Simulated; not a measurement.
This MgZnO2 structure is the end of a relaxation. The cell was found from a structure generator's guess, not taken from experiment.

The calculation used an electronic-structure code, DFT PBE, scalar-relativistic, plane waves, PAW. Cutoff 420 eV, Γ-centred mesh, Gaussian smearing, no spin polarisation.

```yaml
crystal:
  lattice:
    - [3.89362, 0.00000, 0.00000]
    - [0.00000, 3.89362, 0.00000]
    - [0.00000, 0.00000, 2.92002]
  atoms:
    - { symbol: Mg, position: [0.50000, 0.50000, 0.50000] }
    - { symbol: Zn, position: [0.00000, 0.00000, 0.00000] }
    - { symbol: O, position: [0.50000, 0.00000, 0.00000] }
    - { symbol: O, position: [0.00000, 0.50000, 0.00000] }
```

Formation energies are uncorrected and refer to the elements' standard structures at the same level (O₂ as a molecule).

Question: Find its symmetry and describe it.

Answer: P4/mmm (No. 123). Conventional cell: a = 3.894 Å, c = 2.920 Å. Mg is surrounded by 8 O at 2.43 Å; around Zn lie 4 O at 1.95 Å; around O lie 2 Zn at 1.95 Å and 4 Mg at 2.43 Å.

Question: What is its formation energy per atom?

Answer: −1.51 eV/atom. It lies below the elements, which doesn't yet make it stable against other compounds or structures.

Question: Is it a metal?

Answer: Yes, bands cross the Fermi level on the 12×12×16 mesh, though with few states there, as in a semimetal.

Question: From what recipe could a structure generator have reached it?

Answer: One such recipe: perovskite family, infinite layers (P4/mmm, No. 123). Other recipes can lead to the same cell.

The last run used a 12×12×16 mesh (in the run's order of axes) for its 4-atom cell and Gaussian smearing of 0.10 eV. The zero gap may come from the functional, which often closes small gaps. Symmetry constrained the relaxation, so the result can be a saddle point.

Wall times with 4 atoms in the input, where recorded: PBE single point, 1.2 s; PBE cell relaxation (2 runs), 29 s to 2.8 min each. They ran on one thread of Arm Neoverse V2. Launch command: `dft run input.yaml --threads 1 --pin off --max-ram 2048MiB --backend cpu --events-out ev --progress --plain --runs-dir out`. This isn't a like-for-like benchmark. The hosts were shared, and the program was a development build.
